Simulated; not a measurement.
These are results of DFT PBE, scalar-relativistic, plane waves, PAW, and for the lanthanide a 4f-in-core norm-conserving potential, not measurements. Settings: cutoff 630 eV, Γ-centred meshes spaced at most about 0.3 Å⁻¹, and about 0.25 Å⁻¹ or finer for metals (2π included), Gaussian smearing. No spin polarisation.

Each guess is relaxed in cell and atoms at zero pressure, on a coarse mesh first where it starts far from rest and then on a converged one. The steps can't lower the symmetry of the start, but it can rise. Energies are static (0 K, no zero-point motion).

Two unrelaxed guesses for DyMgSb3:

A.

```cif
data_structure
_symmetry_space_group_name_H-M 'Pm-3m'
_symmetry_Int_Tables_number 221
_cell_length_a 5.0004
_cell_length_b 5.0004
_cell_length_c 5.0004
_cell_angle_alpha 90.000
_cell_angle_beta 90.000
_cell_angle_gamma 90.000
_cell_volume 125.03
loop_
_atom_site_label
_atom_site_type_symbol
_atom_site_symmetry_multiplicity
_atom_site_Wyckoff_symbol
_atom_site_fract_x
_atom_site_fract_y
_atom_site_fract_z
_atom_site_occupancy
Dy1 Dy 1 b 0.50000 0.50000 0.50000 1
Mg1 Mg 1 a 0.00000 0.00000 0.00000 1
Sb1 Sb 3 c 0.00000 0.50000 0.50000 1
```

B.

```cif
data_structure
_symmetry_space_group_name_H-M 'Pmmm'
_symmetry_Int_Tables_number 47
_cell_length_a 4.7404
_cell_length_b 5.0046
_cell_length_c 6.1521
_cell_angle_alpha 90.000
_cell_angle_beta 90.000
_cell_angle_gamma 90.000
_cell_volume 145.95
loop_
_atom_site_label
_atom_site_type_symbol
_atom_site_symmetry_multiplicity
_atom_site_Wyckoff_symbol
_atom_site_fract_x
_atom_site_fract_y
_atom_site_fract_z
_atom_site_occupancy
Dy1 Dy 1 h 0.50000 0.50000 0.50000 1
Mg1 Mg 1 b 0.50000 0.00000 0.00000 1
Sb1 Sb 2 r 0.00000 0.50000 0.77457 1
Sb2 Sb 1 c 0.00000 0.00000 0.50000 1
```

**Question.** Which guess leads to the lower structure, and by how much?

**Answer.** B ends lower, by 0.62 eV/atom. A: Pm-3m at 25.0 Å³/atom → Pm-3m (cubic perovskite type) at 37.9 Å³/atom; B: Pmmm at 29.2 Å³/atom → Pmmm at 29.0 Å³/atom. Counting Sb atoms around Dy and Mg (those within 1.25 times the shortest such distance or 1.15 times the sum of covalent radii; the shortest distance is added where it is long for a bond), the end of A has Dy 6, Mg 12 from 4.1 Å and the end of B has Dy 8, Mg 8 from 3.4 Å. The end of B holds Sb–Sb pairs (shortest 2.98 Å); in the end of A the shortest Sb–Sb distance is 4.06 Å. End of A. Conventional cell: a = 5.744 Å. Dy is surrounded by 6 Sb at 2.87 Å; Mg is surrounded by 12 Sb at 4.06 Å (long contacts); Sb is surrounded by 2 Dy at 2.87 Å, 4 Mg at 4.06 Å and 8 Sb at 4.06 Å. End of B. Conventional cell: a = 4.272 Å, b = 4.290 Å, c = 7.901 Å. Dy has 4 Sb at 3.03 Å and 4 Sb at 3.26 Å; around Mg lie 8 Sb at 3.37 Å; Sb on a site of symmetry mm2 has 1 Sb at 2.98 Å, 2 Dy at 3.26 Å, 2 Sb at 3.26 Å and 4 Mg at 3.37 Å; 1 more site not described.

Ends held by symmetry can be saddle points. These runs have no spin–orbit coupling, which can matter for Sb.

The lanthanide is trivalent by construction, without f bands, f moments or other valences.
